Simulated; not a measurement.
Al3BSb4 as one 8-atom ordering (P-43m) on the zincblende lattice, relaxed with r2SCAN. It is cubic, P-43m (No. 215); conventional cell a = 5.958 Å, 26.44 Å³ an atom. Around B lie 4 Sb at 2.37 Å; around Sb lie 1 B at 2.37 Å and 3 Al at 2.66 Å; around Al lie 4 Sb at 2.66 Å.

```yaml
crystal:
  lattice:
    - [5.95828, 0.00000, 0.00000]
    - [0.00000, 5.95828, 0.00000]
    - [0.00000, 0.00000, 5.95828]
  atoms:
    - { symbol: B, position: [0.00000, 0.00000, 0.00000] }
    - { symbol: Sb, position: [0.22960, 0.22960, 0.22960] }
    - { symbol: Al, position: [0.50000, 0.50000, 0.00000] }
    - { symbol: Sb, position: [0.77040, 0.77040, 0.22960] }
    - { symbol: Al, position: [0.50000, 0.00000, 0.50000] }
    - { symbol: Sb, position: [0.77040, 0.22960, 0.77040] }
    - { symbol: Al, position: [0.00000, 0.50000, 0.50000] }
    - { symbol: Sb, position: [0.22960, 0.77040, 0.77040] }
```

3 runs of the program on this cell differ in the functional (and in the settings that go with it). Levels are in eV from each run's valence top; v1 is the last filled band, c1 the first empty one.

Run A, mean stress 0.0 GPa (compression positive):
```
point     v5     v3     v1    c1    c2    c3
    Γ  -2.50   0.00   0.00  0.76  1.28  1.28
    X  -3.20  -2.04  -1.29  1.51  1.52  3.13
    M  -2.96  -1.60  -0.71  1.82  2.19  3.08
    R  -1.01  -1.01  -0.75  0.21  1.82  1.82
```

Run B, mean stress -0.5 GPa (compression positive):
```
point     v5     v3     v1    c1    c2    c3
    Γ  -2.61   0.00   0.00  1.12  1.56  1.56
    X  -3.39  -2.12  -1.33  1.83  1.86  3.45
    M  -3.08  -1.65  -0.74  2.23  2.55  3.39
    R  -1.04  -1.04  -0.79  0.58  2.07  2.07
```

Run C, mean stress +1.1 GPa (compression positive):
```
point     v5     v3     v1    c1    c2    c3
    Γ  -2.36   0.00   0.00  0.56  1.05  1.05
    X  -3.13  -1.94  -1.22  1.30  1.30  2.78
    M  -2.86  -1.52  -0.66  1.62  1.86  2.75
    R  -0.94  -0.94  -0.70  0.05  1.42  1.42
```

Question: Match the runs to PBE, r2SCAN, HSE06.

Answer: A is r2SCAN, B is HSE06, C is PBE. In order of the gap: PBE 0.05, r2SCAN 0.21, HSE06 0.58 eV. The stress vanishes for r2SCAN, which relaxed the cell.

All values are calculated for a non-magnetic cell, which may be hypothetical.

Spin-orbit coupling is left out, which matters wherever the heavy atoms make up the band edges.

The program warns that its thresholds are loose for a hybrid's stress.

Gaps or overlaps of about a tenth of an eV are at the limit of these meshes: between the points read a gap can be smaller or closed.

The meshes of the hybrids are coarse, so their gaps aren't converged to the digits shown.

Wall-clock times with 8 atoms in the input: r2SCAN single point, 1.9 s; PBE band structure, 2.3 s; PBE relaxation, 3.1 s; r2SCAN relaxation, 6.2 s; HSE06 single point, 50 s. They ran on 4 threads of AMD EPYC 9R45 (Zen 5). Launch command: `dft run input.yaml --threads 4 --pin off --max-ram 6451MiB --backend cpu --events-out ev --progress --plain --runs-dir out`. Each time covers all that its run computed. The hosts were shared with other jobs. The program was a development build.
